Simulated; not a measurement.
**Vibrational response of C**

All numbers below come from DFT PBE, scalar-relativistic, plane waves, PAW. Settings: 420 eV plane-wave cutoff, Γ-centred 24×24×6 mesh, Fermi-Dirac smearing of 0.15 eV. No spin polarisation. Phonons by linear response, acoustic sum rule imposed.

The cell, relaxed at this level:
```xyz
4
Lattice="1.2333 -2.1361 0.0000 1.2333 2.1361 0.0000 0.0000 0.0000 8.7083" Properties=species:S:1:pos:R:3 pbc="T T T"
C     1.2333    0.7114    6.5312
C     1.2333   -0.7114    2.1771
C     1.2333   -2.1367    6.5312
C     1.2333    2.1367    2.1771
```

The structure comes from a generated guess, relaxed at this level; another structure or a mixture of phases may lie lower. In a metal, frequencies depend on the k mesh and the smearing, soft modes most. No dispersion correction is applied, so modes and constants that involve weak contacts between layers, chains or molecules come out too soft.

Optical modes at Γ:
```
frequency (cm⁻¹)  degeneracy
               7           1
               7           1
              23           1
             872           1
             872           1
            1555           1
            1555           1
            1555           1
            1555           1
```

All 9 optical modes at Γ are real: no displacement of atoms at fixed cell lowers the energy to second order. Strains and modes at other wave vectors aren't tested by this run.

The PBE phonon run behind this took 2.1 min of wall time on one thread of Arm Neoverse V2, with a peak memory of 1.3 GiB. Command: `dft run input.yaml --threads 1 --pin off --max-ram 2560MiB --backend cpu --events-out ev --progress --plain --runs-dir out`. The host was shared, and the program was a development build.
